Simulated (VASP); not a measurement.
## VASP inputs for MgSe (zincblende)

INCAR, step 1 (PBE orbitals to start from)

```
NELM = 120
PREC = Accurate
ENCUT = 520
ISMEAR = 0
LASPH = .TRUE.
LREAL = .FALSE.
NBANDS = 11
EDIFF = 1E-5
LCHARG = .FALSE.
GGA = PE
SIGMA = 0.01
LWAVE = .TRUE.
```

INCAR, step 2

```
NELM = 120
HFSCREEN = 0.2079
LASPH = .TRUE.
AEXX = 0.25
IBRION = -1
ISTART = 1
PREC = Accurate
ALGO = Normal
SIGMA = 0.01
ISMEAR = 0
LHFCALC = .TRUE.
LCHARG = .FALSE.
NSW = 0
EDIFF = 1E-7
GGA = PE
LWAVE = .FALSE.
PRECFOCK = Fast
ISIF = 2
NBANDS = 11
LREAL = .FALSE.
ENCUT = 520
```

KPOINTS

```
KPOINTS created by Atomic Simulation Environment
0
Gamma
6 6 6
0 0 0
```

KPOINTS_OPT

```
special points
6
Reciprocal
0.0000000000 0.0000000000 0.0000000000 1
0.5000000000 0.0000000000 0.5000000000 1
0.5000000000 0.2500000000 0.7500000000 1
0.3750000000 0.3750000000 0.7500000000 1
0.5000000000 0.5000000000 0.5000000000 1
0.6250000000 0.2500000000 0.6250000000 1
```

POSCAR

```
Mg Se
 1.0000000000000000
     0.0000000000000000    2.9735414850465904    2.9735414850465904
     2.9735414850465904    0.0000000000000000    2.9735414850465904
     2.9735414850465904    2.9735414850465904    0.0000000000000000
 Mg  Se
   1   1
Cartesian
  0.0000000000000000  0.0000000000000000 -0.0000000000000000
  1.4867707425232952  1.4867707425232952  1.4867707425232952
```

VASP ran with the recommended PBE PAW datasets (8 valence electrons in the cell).

Q: What does this run give?

A: gap between bands v and c 3.60 eV; least direct gap 3.60 eV; pressure 0.0 GPa.

Band v is the last that the valence electrons fill when counted band by band, and c is the next. Levels in eV from the top of v:

```json
{"point": "Γ", "v−1": "0.00", "v": "0.00", "c": "3.60", "c+1": "8.22"}
{"point": "X", "v−1": "-1.20", "v": "-1.20", "c": "4.32", "c+1": "5.87"}
{"point": "W", "v−1": "-2.02", "v": "-1.49", "c": "6.14", "c+1": "8.31"}
{"point": "K", "v−1": "-2.07", "v": "-0.96", "c": "5.24", "c+1": "7.44"}
{"point": "L", "v−1": "-0.40", "v": "-0.40", "c": "5.23", "c+1": "8.00"}
```

The HSE06 single point behind this (2 atoms in its input) took 6.1 min on one MPI rank of Intel Xeon 6975P-C. Command: `mpirun -np 1 vasp_std`. The host was shared, so the time is rough.
